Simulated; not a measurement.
The cell below belongs to a search over invented structures; it isn't taken from experiment.

Input and command of a plane-wave DFT calculation:

```yaml
crystal:
  lattice:
    - [4.1670342977, 0.0, 0.0]
    - [-2.0835171489, 3.6087575603, 0.0]
    - [0.0, 0.0, 6.8777823395]
  atoms:
    - { symbol: Yb, position: [0.0, 0.0, 0.0] }
    - { symbol: Zn, position: [0.6666666667, 0.3333333333, 0.3630671069] }
    - { symbol: Zn, position: [0.3333333333, 0.6666666667, 0.6369328931] }
    - { symbol: P, position: [0.6666666667, 0.3333333333, 0.7407017775] }
    - { symbol: P, position: [0.3333333333, 0.6666666667, 0.2592982225] }
basis:
  ecutwfc: 420
kpoints:
  mp_grid: { grid: [12, 12, 6] }
hamiltonian:
  xc: pbe
scf:
  occupations: { method: gaussian, width: 0.1 }
output:
  forces: true
  stress: true
  eigenvalues: true
relax:
  adjacent_minimum: "off"
  f_tol: 0.01
  max_steps: 30
  cell: { stress_tol: 0.1, fix: [volume] }
```

```bash
dft run input.yaml --threads 1 --pin off --max-ram 2560MiB --backend cpu --events-out ev --progress --plain --runs-dir out
```

Processor: Arm Neoverse V1, 1 thread, on a host shared with other jobs.

Task: Estimate time, memory and problem size.

Result: About 110 s, peak memory 0.58 GiB. It solves 35 bands at 100 k points (after reduction by symmetry) with about 1997 plane waves, in 29 SCF iterations over 4 ionic steps.
